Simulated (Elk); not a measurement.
Bi (fcc type) with the speed of light scaled

```yaml
crystal:
  lattice:
    - [0.00000, 2.51984, 2.51984]
    - [2.51984, 0.00000, 2.51984]
    - [2.51984, 2.51984, 0.00000]
  atoms:
    - { symbol: Bi, position: [0.00000, 0.00000, 0.00000] }
```

The cell is a prototype at a set volume, not relaxed; it needn't be the stable phase.

All numbers are LDA results (scalar-relativistic) from Elk 11.2.3 (with local patches), with a Γ-centred 15×15×15 k mesh, Fermi–Dirac smearing of 0.082 eV, R·Kmax = 7.5, lmax = 8, sphere radii Bi 2.60 bohr, no spin polarisation. Methods: all-electron APW+lo with Dirac cores.

Spin–orbit coupling is left out of the bands (the Dirac cores keep it), which matters for the heavy atoms. Elk's basis wasn't converged run by run.

The speed of light is multiplied by the factor in the first column at a fixed cell: 100 is the non-relativistic limit, and factors under 1 make relativity stronger than in nature. Core levels are depths below the Fermi level (valence top where gapped). The bcc partner has the same volume and radius and a 14×14×14 mesh; energies are extrapolated to zero smearing.

```tsv
c/c0	Bi 5s (eV)	Bi 5p splitting (eV)	E(fcc) − E(bcc) (meV/atom)	sphere electrons − Z, Bi
0.8	182.8	48.39	22.2	-2.234
1	153.3	24.91	?	?
1.15	143.7	17.37	59.0	?
100	121.1	0.00	104.5	-2.670
```

Q: Give the missing entry: row "1", column "sphere electrons − Z, Bi".

A: -2.384.

Q: What belongs in the row "1", column "E(fcc) − E(bcc) (meV/atom)"?

A: 48.3.

Q: What belongs in the row "1.15", column "sphere electrons − Z, Bi"?

A: -2.453.

Q: One more run gave Bi 5s (eV) = 164.1, Bi 5p splitting (eV) = 33.47, E(fcc) − E(bcc) (meV/atom) = 38.0, sphere electrons − Z, Bi = -2.319. By which factor was the speed of light scaled?

A: 0.9. The s level of the table deepens steadily as c falls, which places it among the rows.

Q: How does the Bi 5p splitting scale with c?

A: From c/c0 = 0.8 to 1.15 it falls from 48.39 to 17.37 eV, a power of c^-2.82. First-order theory gives c^−2; the excess comes from higher orders in (Z/c)², which pull the p1/2 state in.

Time and hardware: 10 timed runs behind this took 14 to 21 s of wall time each (median 17 s), on one thread of Intel Xeon 6975P-C (Granite Rapids). Launch command: `OMP_NUM_THREADS=1 elk`. The hosts were shared, so the times are rough.
